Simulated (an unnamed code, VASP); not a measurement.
# ZnSe: VASP beside the unnamed code

```
CELL_PARAMETERS angstrom
0.04607 2.81641 2.81641
2.81641 0.04607 2.81641
2.81641 2.81641 0.04607
ATOMIC_POSITIONS crystal
Zn 0.00140 0.00140 0.00140
Se 0.24860 0.24860 0.24860
```

Change from the starting cell: strained cell.

Alike in both runs: task relaxation of the atoms; functional LDA; k mesh 9 × 9 × 9; occupations gaussian, width 0.02 eV; no spin polarisation.

```csv
,VASP,unnamed code
version,VASP 6.6.1,unnamed code
potentials or method,"VASP PAW LDA potentials, release 64 (Zn, Se)","scalar-relativistic, plane waves, PAW"
plane-wave cutoff (eV),520,420
valence electrons in the cell,18,28
```

The unnamed code gave:

* gap on the k mesh at the Fermi level, each at its own relaxed structure (eV): 1.15

Problem. Which values does VASP return?

Solution. gap on the k mesh at the Fermi level, each at its own relaxed structure (eV): 1.18.

The two sets of potentials don't hold the same shells in valence. The unnamed code warned: «stress_scf_threshold_loose».

Caveats: the relaxation stopped at its first step, so nothing moved.

Run times:

|  | VASP | unnamed code |
| --- | --- | --- |
| wall time | not given | 2.3 s |
| run on | 1 core | 4 threads |
| processor | Intel Xeon 6975P-C (Granite Rapids) | Intel Xeon Platinum 8488C (Sapphire Rapids) |
| launch command | `mpirun -np 1 vasp_std > vasp.out` | `dft run input.yaml --threads 4 --pin off --max-ram 8192MiB --backend cpu --events-out ev --progress --plain --runs-dir out` |

Each run was timed once on a host shared with other jobs, which can slow it. The unnamed code's time covers its whole relaxation, of 2 steps. The unnamed code was a development build.
